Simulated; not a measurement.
Theory: DFT PBE, scalar-relativistic, plane waves, PAW. All cells share a 420 eV cutoff and Γ-centred k meshes spaced about 0.3 Å⁻¹ or finer (0.25 for metals, 2π included). No spin polarisation.

These are static total energies at zero pressure.

Compare these two cells of In7O, each relaxed at this level.

A.

```xyz
8
Lattice="3.3492 0.0000 0.0000 -1.6746 2.9005 0.0000 0.0000 0.0000 20.2991" Properties=species:S:1:pos:R:3 pbc="T T T"
In    0.0000    1.9337    1.5373
In    1.6746    0.9668   18.7618
In    1.6746    0.9668   12.9336
In    0.0000    0.0000   10.1495
In    0.0000    1.9337    7.3655
In    1.6746    0.9668    4.4868
In    0.0000    1.9337   15.8122
O     0.0000    0.0000    0.0000
```

B.

```xyz
8
Lattice="4.5177 2.6083 2.8165 -4.5177 2.6083 2.8165 0.0000 -5.2166 2.8165" Properties=species:S:1:pos:R:3 pbc="T T T"
In    2.5538    2.3363    4.3109
In    0.7463   -3.3798    4.3109
In    3.3002   -1.0436    4.1385
In   -0.7463    3.3798    4.1385
In   -2.5538   -2.3363    4.1385
In   -3.3002    1.0436    4.3109
In    0.0000    0.0000    4.2247
O     0.0000    0.0000    0.0000
```

Task: Which would you expect to be lower, and how large is the difference?

Result: A is lower, by 54 meV/atom. A has space group P-3m1 (No. 164), 24.6 Å³/atom and no gap on its mesh; B has space group R-3 (No. 148), 24.9 Å³/atom and no gap. In A, In on a site of symmetry 3m has 3 O at 2.47 Å and 12 In at 3.35–3.63 Å; around In on a second site of symmetry 3m lie 12 In at 3.35–3.47 Å; O has 6 In at 2.47 Å; 2 more sites not described. In B, In on a site of symmetry 1 is surrounded by 1 O at 2.48 Å and 12 In at 3.21–3.59 Å; In on a site of symmetry -3 is surrounded by 12 In at 3.37–3.46 Å; around O lie 6 In at 2.48 Å. Both come from trial cells of a structure search.

Trial moments fell under 0.15 μB along the way in P-3m1 and R-3; another start might hold them. A has imaginary phonons (to 27i cm⁻¹ on its k mesh, which matters in a metal), so it may be a saddle point. Other cells relaxed within their symmetry can be saddle points.

Wall times, where recorded: PBE single point (4 runs, 8 atoms), 31 to 35 s each on one thread; PBE cell relaxation (2 runs, 8 atoms), 5.3 to 6.9 min each on one thread; PBE phonon run, 12 min on 3 threads. They ran on Intel Xeon at 2.5 GHz (Skylake/Cascade Lake). Launch command of the longest: `dft run input.yaml --threads 3 --pin off --max-ram 7680MiB --backend cpu --events-out ev --progress --plain --runs-dir out`. This isn't a like-for-like benchmark. The hosts were shared with other jobs. The program was a development build.
